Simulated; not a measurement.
## K2NaRhF6: reading a single point

```
K F Rh Na
1.0
     5.89706    0.00000    0.00000
    -2.91588   -5.08005    0.00000
     0.00000    0.00000   12.40251
K F Rh Na
2 6 1 1
Direct
  0.70038 0.31656 0.05824
  0.99760 0.93306 0.24992
  0.99339 0.42617 0.24715
  0.22707 0.81245 0.06227
  0.73402 0.81524 0.04680
  0.54647 0.44786 0.24072
  0.20266 0.30277 0.05724
  0.56845 0.96687 0.24787
  0.71051 0.26875 0.34648
  0.35791 0.62358 0.13942
```

Level: a composed functional ({exchange: {pbe: {weight: 1.0, kappa: 0.806, mu: 0.2052}}, correlation: pbe}), no spin polarisation; 420 eV; 4×4×1 Γ-centred mesh; fermi-dirac occupations (width 0.0211 eV); the program, fixed geometry.

Q: What happens at the Fermi level?

A: It is a metal on this mesh, though the bands barely overlap, with about 14 states/eV a cell as the mean within 0.25 eV of the Fermi level, mostly F p (70 %) and Rh d (27 %).

Q: Describe some of the short contacts.

A: F–Na at 1.89 Å: least valence density 0.39 e/Å³ and ELF 0.05 there. F–Rh at 1.90 Å: least valence density 0.91 e/Å³ and ELF 0.21 there. K–F at 2.63 Å: least valence density 0.12 e/Å³ and ELF 0.04 there. Both are smooth PAW fields, read partly inside the augmentation spheres.

Q: Where is the largest force?

A: The largest is on F4: 1.95 eV/Å, components (-1.55, -1.02, -0.62). It makes 168° with the line to a nearest neighbour, Na10 at 1.89 Å, pointing away from it.

Q: How is the charge shared?

A: Bader charges in e: K +0.90, Na +0.87, Rh +0.95, F -0.66 to -0.57. In the mean Rh gives up most and F takes most.

Origin: a slab in vacuum, so it need not be a known compound. Caveats: the exchange-correlation potential is rough where the density is thin; many states at the Fermi level without spin polarisation, so a magnetic state may lie lower; the k mesh is coarse if the cell is a metal; atoms or cell far from equilibrium; forces of this functional can be a tenth off on these datasets; stress is the mean over slab and vacuum.

Timing: the run behind this (10 atoms in its input) took 1.7 min of wall time on one thread (processor not recorded). The program was a development build.
